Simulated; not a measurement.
Theory: DFT, PBE, PAW with the program's default frozen-core files, scalar-relativistic.

Each compound is held at the geometry listed; prototypes and MP cells needn't be known phases (conventional cell, sites, settings):

Na3N: Fm-3m, a = 6.28 Å, b = 6.28 Å, c = 6.28 Å, α = 90.00°, β = 90.00°, γ = 90.00°; N 4a (0.000 0.000 0.000), Na 4b (0.500 0.000 0.000), Na 8c (0.250 0.750 0.750); D03 type, relaxed by us; 9×9×9 k mesh, smearing 0.03 eV, no spin
Na3Sb: Fm-3m, a = 7.54 Å, b = 7.54 Å, c = 7.54 Å, α = 90.00°, β = 90.00°, γ = 90.00°; Sb 4a (0.000 0.000 0.000), Na 4b (0.500 0.000 0.000), Na 8c (0.250 0.750 0.750); D03 type, relaxed by us; 8×8×8 k mesh, smearing 0.05 eV, no spin
Na3P: Fm-3m, a = 6.99 Å, b = 6.99 Å, c = 6.99 Å, α = 90.00°, β = 90.00°, γ = 90.00°; P 4a (0.000 0.000 0.000), Na 4b (0.500 0.000 0.000), Na 8c (0.250 0.750 0.750); D03 type, relaxed by us; 9×9×9 k mesh, smearing 0.08 eV, no spin

Semilocal functionals give too small gaps and can close them; gaps under 0.4 eV may also close off the mesh.

No spin–orbit coupling, which matters for the heavy atoms here.

The table gives the Bader charge on Na.

```
             compound   charge      gap
 Na3N (Fm-3m, site c)  +0.71 e     none
Na3Sb (Fm-3m, site b)  +0.75 e  0.39 eV
 Na3P (Fm-3m, site b)  +0.74 e  0.56 eV
 Na3N (Fm-3m, site b)  +0.70 e     none
 Na3P (Fm-3m, site c)  +0.74 e  0.56 eV
Na3Sb (Fm-3m, site c)  +0.74 e  0.39 eV
```

Cost: 3 timed runs behind this (inputs of 4 atoms) needed 20 to 29 s of wall time each, on one thread (processor not recorded). The program was a development build.
